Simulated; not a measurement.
**Br started on a Se site in zincblende ZnSe, 64 atoms, charge −1**

Method: DFT, PBEsol, PAW, plane waves.

Command:

```sh
dft run in.yaml --threads 8 --pin off --max-ram 118750MiB --runs-dir r --events-out ev --progress --plain --backend cuda --devices 0,
```

The input less its lattice and atoms (starting moments on atoms near the defect: 2 μB in all):

```yaml
crystal:
  symmetry: { detect: false }
kpoints:
  mp_grid: { grid: [1, 1, 1], shift: [0.25, 0.25, 0.25] }
hamiltonian:
  xc: pbesol
total_charge: -1
magnetization:
  spin_polarized: true
scf:
  occupations: { method: fermi_dirac, width: 0.01 }
relax:
  f_tol: 0.03
  max_steps: 80
  escape_saddle: false
  adjacent_minimum: "off"
output:
  forces: true
  eigenvalues: true
  populations: true
  charged_corrections: { epsilon: 8.6 }
```

Start:

```
Zn Se Br
1.0
    11.26675    0.00000    0.00000
     0.00000   11.26675    0.00000
     0.00000    0.00000   11.26675
Zn Se Br
32 31 1
Direct
  0.99913 0.99804 0.99836
  0.99599 0.00031 0.49926
  0.00110 0.50051 0.00071
  0.00028 0.50604 0.49682
  0.49763 0.00129 0.00164
  0.49651 0.00246 0.50060
  0.50161 0.50052 0.00059
  0.49844 0.50278 0.50067
  0.24870 0.25058 0.99923
  0.25154 0.25027 0.50391
  0.25056 0.74937 0.00053
  0.25168 0.74935 0.49970
  0.74727 0.25096 0.00189
  0.74696 0.24987 0.49869
  0.74882 0.74812 0.00266
  0.75189 0.74894 0.49971
  0.25311 0.99850 0.25300
  0.25160 0.00137 0.75394
  0.25262 0.49898 0.25116
  0.25190 0.50032 0.75093
  0.74780 0.00199 0.24949
  0.75090 0.00022 0.75180
  0.75017 0.49772 0.24970
  0.75288 0.50153 0.75261
  0.00074 0.25196 0.25189
  0.99637 0.24730 0.75414
  0.00156 0.75103 0.25043
  0.00122 0.74827 0.74922
  0.49914 0.25133 0.24832
  0.50043 0.24629 0.74585
  0.49972 0.74960 0.24923
  0.49985 0.74754 0.74871
  0.12215 0.12540 0.12370
  0.12627 0.12352 0.62413
  0.12284 0.62687 0.12432
  0.12324 0.62516 0.62675
  0.62419 0.12589 0.12768
  0.62369 0.12382 0.62649
  0.62156 0.62372 0.12553
  0.37348 0.37509 0.12467
  0.37825 0.37341 0.62686
  0.37319 0.87689 0.12506
  0.37513 0.87555 0.62522
  0.87629 0.37416 0.12571
  0.87432 0.37825 0.62466
  0.87785 0.87190 0.12610
  0.87509 0.87714 0.62253
  0.37608 0.12410 0.37582
  0.37667 0.12675 0.87313
  0.37498 0.62611 0.37396
  0.37221 0.62633 0.87373
  0.87373 0.12595 0.37768
  0.87956 0.12816 0.87550
  0.87778 0.62047 0.37504
  0.87298 0.62456 0.87837
  0.12527 0.37691 0.37616
  0.12363 0.37205 0.87843
  0.12492 0.87601 0.37845
  0.12634 0.87254 0.87467
  0.62584 0.37540 0.37675
  0.62517 0.37734 0.87313
  0.62662 0.87676 0.37395
  0.62550 0.87379 0.87787
  0.62411 0.62358 0.62817
```

Steps:

```
 step  energy less the first (eV)  largest force component (eV/Å)
start                       0.000                           0.849
    1                      -0.576                           0.373
    2                      -0.721                           0.030
    3                      -0.722                           0.013
```

A structure on the way, about -0.58 eV from the start:

```
Zn Se Br
1.0
    11.26675    0.00000    0.00000
     0.00000   11.26675    0.00000
     0.00000    0.00000   11.26675
Zn Se Br
32 31 1
Direct
  0.99958 0.99981 0.00070
  0.99827 0.00075 0.50025
  0.00241 0.50042 0.00114
  0.00016 0.50321 0.49709
  0.49821 0.00078 0.00137
  0.49728 0.00296 0.49992
  0.50225 0.49937 0.00188
  0.49407 0.49707 0.49582
  0.24739 0.25080 0.00039
  0.24883 0.24948 0.50302
  0.24919 0.74983 0.00090
  0.24926 0.75153 0.50038
  0.74875 0.25050 0.00130
  0.74968 0.24939 0.49861
  0.75056 0.74983 0.00192
  0.75575 0.75482 0.49472
  0.25191 0.99938 0.25236
  0.24977 0.00184 0.75262
  0.25122 0.49794 0.25085
  0.25053 0.50063 0.75228
  0.74811 0.00162 0.25052
  0.75022 0.00009 0.75130
  0.75118 0.49822 0.24937
  0.75741 0.49416 0.75598
  0.00179 0.25116 0.25046
  0.99666 0.24715 0.75353
  0.00099 0.75181 0.24833
  0.00363 0.74941 0.74996
  0.49951 0.25028 0.24823
  0.49940 0.24676 0.74775
  0.50002 0.75046 0.24919
  0.49509 0.75287 0.75397
  0.12519 0.12384 0.12631
  0.12412 0.12513 0.62631
  0.12557 0.62526 0.12616
  0.12483 0.62382 0.62534
  0.62510 0.12532 0.12540
  0.62512 0.12463 0.62551
  0.62459 0.62473 0.12596
  0.37436 0.37449 0.12466
  0.37444 0.37415 0.62715
  0.37352 0.87569 0.12510
  0.37466 0.87653 0.62470
  0.87604 0.37449 0.12493
  0.87663 0.37454 0.62365
  0.87479 0.87575 0.12624
  0.87636 0.87580 0.62618
  0.37469 0.12644 0.37526
  0.37459 0.12618 0.87573
  0.37314 0.62744 0.37432
  0.37392 0.62413 0.87733
  0.87581 0.12556 0.37522
  0.87520 0.12498 0.87602
  0.87681 0.62361 0.37352
  0.87591 0.62581 0.87648
  0.12572 0.37504 0.37620
  0.12409 0.37407 0.87524
  0.12393 0.87583 0.37569
  0.12535 0.87559 0.87589
  0.62590 0.37458 0.37513
  0.62376 0.37409 0.87467
  0.62373 0.87638 0.37462
  0.62585 0.87488 0.87701
  0.62425 0.62384 0.62756
```

End:

```
Zn Se Br
1.0
    11.26675    0.00000    0.00000
     0.00000   11.26675    0.00000
     0.00000    0.00000   11.26675
Zn Se Br
32 31 1
Direct
  0.00033 0.00049 0.00092
  0.00073 0.00086 0.50028
  0.00073 0.49987 0.00141
  0.00179 0.50026 0.50052
  0.49978 0.00092 0.00137
  0.50004 0.00190 0.50057
  0.49999 0.50013 0.00246
  0.48882 0.48919 0.48949
  0.24997 0.25013 0.00092
  0.24935 0.24945 0.50023
  0.24935 0.75032 0.00120
  0.24834 0.75049 0.50047
  0.75019 0.24946 0.00126
  0.75025 0.24848 0.50043
  0.75023 0.75045 0.00228
  0.75973 0.75997 0.49070
  0.25005 0.00042 0.25054
  0.24937 0.00073 0.75082
  0.24938 0.49987 0.24995
  0.24838 0.50006 0.75097
  0.75022 0.00076 0.24992
  0.75025 0.00176 0.75094
  0.75027 0.50004 0.24894
  0.75984 0.49021 0.76053
  0.00031 0.25013 0.25045
  0.00053 0.24945 0.75085
  0.00053 0.75032 0.24993
  0.00166 0.75045 0.75085
  0.49968 0.24948 0.24989
  0.49991 0.24844 0.75099
  0.49993 0.75050 0.24889
  0.49007 0.75988 0.76030
  0.12506 0.12517 0.12563
  0.12488 0.12508 0.62560
  0.12490 0.62516 0.12551
  0.12498 0.62519 0.62564
  0.62501 0.12507 0.12554
  0.62505 0.12512 0.62565
  0.62504 0.62519 0.12554
  0.37477 0.37495 0.12579
  0.37375 0.37384 0.62750
  0.37458 0.87532 0.12516
  0.37398 0.87614 0.62388
  0.87516 0.37474 0.12524
  0.87599 0.37415 0.62392
  0.87526 0.87540 0.12573
  0.87579 0.87595 0.62706
  0.37482 0.12529 0.37541
  0.37454 0.12475 0.87579
  0.37373 0.62712 0.37430
  0.37404 0.62343 0.87657
  0.87523 0.12482 0.37517
  0.87520 0.12530 0.87585
  0.87590 0.62349 0.37461
  0.87582 0.62665 0.87638
  0.12514 0.37495 0.37543
  0.12459 0.37472 0.87577
  0.12461 0.87534 0.37512
  0.12518 0.87537 0.87582
  0.62682 0.37395 0.37442
  0.62333 0.37412 0.87661
  0.62335 0.87616 0.37456
  0.62643 0.87588 0.87633
  0.62413 0.62434 0.62483
```

The calculation finished and met its thresholds.

Time: 10 s of wall time on one NVIDIA GB300 with 8 processor threads, on a host shared with other runs; peak host memory 2.4 GiB.

(1) How much energy did the relaxation gain, and which atom moved most?

The moment started at 2 μB and ended at 0.0 μB; no other spin state is shown. The program warned that the state may not be the lowest. The one k point has no symmetry partners, which can distort the end along one axis.

Results:

(1) 0.72 eV in 3 steps, from a start with small random displacements; atom 8 (Zn) moved 0.23 Å, the median atom 0.04 Å (drift of the whole cell removed).
